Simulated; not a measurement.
# Equation of state of magnesium, dhcp

The calculation used an electronic-structure code, DFT, RPBE, plane waves (420 eV) with PAW, scalar-relativistic. (PAW data from PBE, frozen cores regenerated.)

The cell is scaled uniformly from the relaxed one, with fractional coordinates and shape fixed. Energies are extrapolated to zero smearing, pressures are those at the given smearing. Magnetic state: spin not included.

```tsv
V (Å³/atom)	E − E₀ (meV/atom)	P (GPa)
20.916	45.8	5.66
21.867	19.2	3.42
22.817	4.7	1.59
23.768	0.0	0.09
24.719	3.4	-1.14
25.669	13.3	-2.15
26.620	28.7	-2.97
```

Q: Fit a third-order Birch-Murnaghan equation.

A: V₀ = 23.82 Å³/atom, B₀ = 34 GPa, B₀′ = 4.0.

Time and hardware: 7 timed runs behind this (RPBE equation of state; inputs of 4 atoms) needed 2 to 3.2 s of wall time each (median 2.3 s), on 2 threads (processor not recorded). The program was a development build.
